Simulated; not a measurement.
Computed with DFT PBE, scalar-relativistic, plane waves, PAW. Settings: cutoff 420 eV, Γ-centred meshes spaced at most about 0.3 Å⁻¹, and about 0.25 Å⁻¹ or finer for metals (2π included), Gaussian smearing. No spin polarisation in the final relaxations.

These are static total energies at zero pressure.

Compare these two cells of ScSb2P3, each relaxed at this level.

A. Space group P6mm (No. 183), hexagonal, a = 5.209 Å, c = 5.523 Å. Around Sc lie 6 P at 2.80 Å and 6 Sb at 3.51 Å; Sb is surrounded by 3 Sb at 3.01 Å, 6 P at 3.08–3.21 Å and 3 Sc at 3.51 Å; around P lie 4 P at 2.60 Å, 2 Sc at 2.80 Å and 4 Sb at 3.08–3.21 Å.

B. Space group P-3m1 (No. 164), trigonal, a = 3.675 Å, c = 11.391 Å. Around Sc lie 6 Sb at 2.92 Å and 6 Sc at 3.68 Å; Sb has 1 P at 2.52 Å and 3 Sc at 2.92 Å; P on a site of symmetry 3m is surrounded by 3 P at 2.42 Å and 1 Sb at 2.52 Å; around P on a site of symmetry -3m lie 6 P at 2.42 Å.

Question: Which form is favoured at zero pressure, and by what margin per atom?

Answer: B is lower, by 15 meV/atom. A has space group P6mm (No. 183), 21.6 Å³/atom and no gap on its mesh; B has space group P-3m1 (No. 164), 22.2 Å³/atom and no gap. The shortest distance is 2.60 Å (P–P) in A and 2.42 Å (P–P) in B. A holds Sb–Sb nets (shortest 3.01 Å); B holds P–P nets (shortest 2.42 Å). Even the lower one lies +0.07 eV/atom against the reference forms of the elements (uncorrected), so neither is stable at this level. Both come from invented guesses. A third cell relaxed alike, in P4/mmm, lies 137 meV/atom below the lower of the two.

Spin–orbit coupling, which can matter for Sb, is left out. Cells relaxed within their symmetry can be saddle points.

Run times: 3 of the runs behind this (PBE cell relaxation; inputs of 6 atoms) took 71 s to 2.6 min of wall time each, on one thread of AMD EPYC 7R43 (Zen 3). Launch command: `dft run input.yaml --threads 1 --pin off --max-ram 2560MiB --backend cpu --events-out ev --progress --plain --runs-dir out`. The hosts were shared with other jobs. The program was a development build.
